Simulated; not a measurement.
All numbers below come from an electronic-structure code, DFT PBE, scalar-relativistic, plane waves, PAW. Settings: cutoff 420 eV, Γ-centred meshes spaced at most about 0.3 Å⁻¹, and about 0.25 Å⁻¹ or finer for metals (2π included), Gaussian smearing. No spin polarisation.

All energies are static (0 K, no zero-point motion).

Question: Order these relaxed structures of LiHf₄Br₂ by energy, lowest first, with the energy over the lowest of them.
A. Space group P3m1 (No. 156), trigonal, a = 3.221 Å, c = 17.034 Å. Li has 6 Hf at 3.19–3.20 Å and 6 Li at 3.22 Å; Hf on its first site has 3 Br at 2.86 Å, 3 Li at 3.20 Å and 6 Hf at 3.22 Å; around Hf on its second site lie 3 Br at 2.86 Å, 3 Li at 3.19 Å and 6 Hf at 3.22 Å; around Br on its first site lie 6 Hf at 2.86–2.95 Å and 6 Br at 3.22 Å; 3 more sites not described.
B. Space group P2/m (No. 10), monoclinic, a = 7.841 Å, b = 3.276 Å, c = 8.032 Å, β = 118.7°. Li is surrounded by 6 Hf at 3.10–3.24 Å and 2 Li at 3.28 Å; Hf on its first site has 2 Br at 2.92 Å, 4 Hf at 2.95–2.97 Å, 1 Li at 3.10 Å, 3 Hf at 3.28–3.32 Å and 1 Br at 3.83 Å; Hf on its second site has 2 Br at 2.92 Å, 4 Hf at 2.95–2.97 Å, 2 Li at 3.24 Å, 2 Hf at 3.28 Å and 1 Hf at 3.64 Å; around Br on its first site lie 4 Hf at 2.92 Å, 2 Br at 3.28 Å and 2 Hf at 3.83 Å; 1 more site not described.
C. Space group P-4m2 (No. 115), tetragonal, a = 3.957 Å, c = 11.865 Å. Li has 4 Br at 2.57 Å; Hf on a site of symmetry 2mm has 4 Hf at 3.00 Å; Hf on a site of symmetry -4m2 is surrounded by 4 Hf at 2.80 Å and 4 Hf at 3.00 Å; Br is surrounded by 2 Li at 2.57 Å and 4 Hf at 3.46 Å; 1 more site not described.

Answer: B (0 meV/atom), C (98 meV/atom), A (203 meV/atom). Counting Hf or Li atoms around Br (for each partner element, those within 1.25 times its shortest distance or 1.15 times the sum of covalent radii, where it is the nearest in units of that sum or under 1.3; a plus sign parts groups by distance over the sum of covalent radii): B has Br 4; C has Br 2+4; A has Br 6. All come from invented guesses.

These runs have no spin–orbit coupling, which can matter for Hf. In P2/m, P-4m2, P3m1 an odd number of electrons in the primitive cell allows no gap without spin; a larger cell or a magnetic state could open one. A magnetic state wasn't ruled out in cells without spin, among them P2/m, P-4m2, P3m1. Cells relaxed within their symmetry can be saddle points. Some candidate types were left out of the draw beforehand, so a known form may be missing.
